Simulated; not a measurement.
## Forms of ZnGe2N3: one energy to predict

All numbers below come from DFT PBE, scalar-relativistic, plane waves, PAW. All cells share a 420 eV cutoff and Γ-centred k meshes spaced at most about 0.3 Å⁻¹ (about 0.25 or finer for metals, 2π included). No spin polarisation.

These are static total energies at zero pressure. Rows are sorted by volume; energies count from the lowest form computed. Coordination counts N atoms around Ge and Zn (those within 1.25 times the shortest such distance or 1.15 times the sum of covalent radii, 1.27 where that leaves under three; a plus sign parts nearer from farther groups; the shortest distance is added where it exceeds 1.18 times the sum of covalent radii; a slash parts the counts of unlike sites). The table shows 5 of 7 forms computed.

```tsv
row	form	source	atoms	coordination	V (Å³/atom)	gap on mesh (eV)	ΔE (meV/atom)
1	P-3m1	invented	6	Zn 6, Ge 6	10.3	0	0
2	P-4m2	invented	6	Zn 4+2 from 2.5 Å, Ge 4	12.8	0	?
3	P4mm	invented	6	Zn 4 from 2.5 Å, Ge 4/5	13.6	0	198
4	P6/mmm	invented	6	Zn 12 from 3.5 Å, Ge 3	19.1	0	706
5	P4mm	invented	6	Zn 4, Ge 1/1+4	19.3	0	298
```

The cell of row 2:

```cif
data_structure
_symmetry_space_group_name_H-M 'P-4m2'
_symmetry_Int_Tables_number 115
_cell_length_a 3.5492
_cell_length_b 3.5492
_cell_length_c 6.1087
_cell_angle_alpha 90.000
_cell_angle_beta 90.000
_cell_angle_gamma 90.000
_cell_volume 76.95
loop_
_atom_site_label
_atom_site_type_symbol
_atom_site_symmetry_multiplicity
_atom_site_Wyckoff_symbol
_atom_site_fract_x
_atom_site_fract_y
_atom_site_fract_z
_atom_site_occupancy
Zn1 Zn 1 d 0.00000 0.00000 0.50000 1
Ge1 Ge 2 g 0.00000 0.50000 0.14624 1
N1 N 1 b 0.50000 0.50000 0.00000 1
N2 N 1 a 0.00000 0.00000 0.00000 1
N3 N 1 c 0.50000 0.50000 0.50000 1
```

Task: Estimate the missing energy, and say where the row ranks.

Result: 0.64 eV/atom, which puts it above row 5 and below row 4. Counting N atoms around Ge and Zn, row 2 has Zn 4+2 from 2.5 Å, Ge 4 and the lowest form (row 1) has Zn 6, Ge 6.

An observed structure of this formula, if there is one, may be missing.

No dispersion correction is applied, so the spacing and binding between layers, chains or molecules are poorly described (P4mm at 19.3 Å³/atom, P6/mmm), and this can change margins and order among such cells. In P-3m1, P4mm at 13.6 Å³/atom, P4mm at 19.3 Å³/atom, P-4m2, P6/mmm an odd number of electrons in the primitive cell allows no gap without spin; a larger cell or a magnetic state could open one. Cells relaxed within their symmetry can be saddle points. Some structure types and database cells were kept out of the candidates from the start, so a known form may be missing.

At 0.64 eV/atom, the P-4m2 cell lies far above the lowest form despite being the second densest, so compactness alone does not set the order. Its structure suggests why: two of the three nitrogens bind Ge in a layer, while the third sits in the Zn plane with only four Zn neighbours at about 2.5 Å, well beyond a normal Zn–N bond. That nitrogen forgoes strong, partly covalent Ge–N bonding, and Zn is poorly bound as well. Long Zn contacts cannot be the whole explanation, since the P4mm cell at 13.6 Å³/atom has them too and lies at only 198 meV/atom.

Six-coordinate Zn and Ge in the lowest form is unexpected, because zinc germanium nitrides normally favour tetrahedra at ambient pressure; the small cells probably leave out better tetrahedral networks. The composition is also electron-rich for Zn(II), Ge(IV) and nitride, which could favour reduced Ge or Ge–Ge bonding. The ranking does not show whether any form would survive decomposition into charge-balanced nitrides and elemental Ge or Zn.
